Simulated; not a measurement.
Computed with DFT PBE, scalar-relativistic, plane waves, PAW. All cells share a 420 eV cutoff and Γ-centred k meshes spaced at most about 0.3 Å⁻¹ (about 0.25 or finer for metals, 2π included). No spin polarisation.

Temperature and zero-point effects are left out.

**Question.** Which of these relaxed structures of Al2BAs3 is the lowest in energy?
1. Space group I-4m2 (No. 119), tetragonal, a = 3.799 Å, c = 16.744 Å. Al has 4 As at 2.43–2.44 Å; around B lie 4 As at 2.22 Å; As on a site of symmetry 2mm has 2 B at 2.22 Å and 2 Al at 2.44 Å; As on a site of symmetry -4m2 has 4 Al at 2.43 Å.
2. Space group P-4m2 (No. 115), tetragonal, a = 3.287 Å, c = 8.938 Å. Around Al lie 2 B at 2.65 Å, 6 As at 2.65–2.72 Å, 4 Al at 3.29 Å and 1 As at 3.36 Å; around B lie 4 As at 2.32 Å and 4 Al at 2.65 Å; As on a site of symmetry 2mm has 4 Al at 2.72 Å, 4 As at 3.03 Å, 4 As at 3.29 Å and 1 Al at 3.36 Å; As on a site of symmetry -4m2 is surrounded by 4 B at 2.32 Å and 4 Al at 2.65 Å.
3. Space group P6_3mc (No. 186), hexagonal, a = 3.822 Å, c = 19.260 Å. Al on its first site is surrounded by 4 As at 2.40–2.50 Å; Al on its second site is surrounded by 4 As at 2.40–2.46 Å; B has 1 As at 2.10 Å and 3 As at 2.30 Å; As on its first site is surrounded by 3 B at 2.30 Å and 1 Al at 2.50 Å; 2 more sites not described.

**Answer.** 1. The next of these, cell 3, lies 30 meV/atom higher. All come from invented guesses. Shaken at random and relaxed again, cell 1 came back.

The k mesh leaves some 4 meV/atom of noise in the energy of each metallic cell. No dispersion correction is applied, so the spacing and binding between layers, chains or molecules are poorly described (P-4m2), and this can change margins and order among such cells. Cells without such a test can be saddle points. Some candidate types were left out of the draw beforehand, so a known form may be missing.
